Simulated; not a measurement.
An ordered 8-atom cell of Zn3CdTe4 on the zincblende lattice (P-43m), relaxed with r2SCAN in a plane-wave code: the symmetry is P-43m (No. 215, cubic); a = 6.226 Å in the conventional setting, 30.17 Å³ an atom. Zn has 4 Te at 2.66 Å; Te has 3 Zn at 2.66 Å and 1 Cd at 2.80 Å; Cd has 4 Te at 2.80 Å. The primitive cell holds 8 atoms in 241.34 Å³. Note: simulated data, non-magnetic, for a generated structure that need not be the stable one.

Computed values: Without spin-orbit coupling PBE's valence top is a threefold level at Γ and the gap is 1.004 eV; with it the level splits into four states above two, Δ₀ = 0.872 eV apart. In PBE's bands the lowest conduction level rises by 0.112 eV from Γ to the point 0.0505 1/Å along Γ–X; the direct gap at Γ is 1.00 eV. r2SCAN's ε∞ is 7.81.

Task: If the centre of gravity stays and the conduction band doesn't move, what gap follows with spin-orbit coupling?

Result: The fourfold level rises by Δ₀/3 = 0.291 eV and the twofold one falls by 2Δ₀/3, so E_g ≈ 1.004 − 0.291 = 0.713 eV. The PBE+SOC run gives 0.731 eV, +0.018 eV from the estimate.

Task: Estimate the electron mass at Γ from the rise of PBE's conduction level.

Result: A parabola gives m*/mₑ = (ħ²/2mₑ) k²/ΔE = 3.810 × 0.0505²/0.112 = 0.087. The band flattens away from Γ; with E(1 + E/E_g) = ħ²k²/2m* the mass at the edge is 0.087/(1 + 0.112/1.00) = 0.078 (1/E_g is only a rough value for the bending). It is PBE's mass, and a gap that is too small makes it too light.

Task: What refractive index and reflectivity at normal incidence follow, below the gap and above the phonons?

Result: n = √7.81 = 2.795; R = ((n − 1)/(n + 1))² = (1.795/3.795)² = 22.4 % a face.

Only the levels marked +SOC include spin-orbit coupling.

For a response run the program warns that the ground state's bands aren't all converged, so ε∞ carries an extra error.

Time and hardware: 5 timed runs behind this (inputs of 8 atoms) took 5.8 to 77 s of wall time each (median 27 s), on 2 threads of AMD EPYC 7R13 (Zen 3), plus one NVIDIA H100 GPU for 2 of the runs. Among them: PBE band structure, 21 s on 2 threads; PBE relaxation, 27 s on 2 threads; r2SCAN relaxation, 45 s on 2 threads. The times give a sense of scale, and aren't a controlled comparison. The hosts were shared, so the times are rough. The program was a development build.
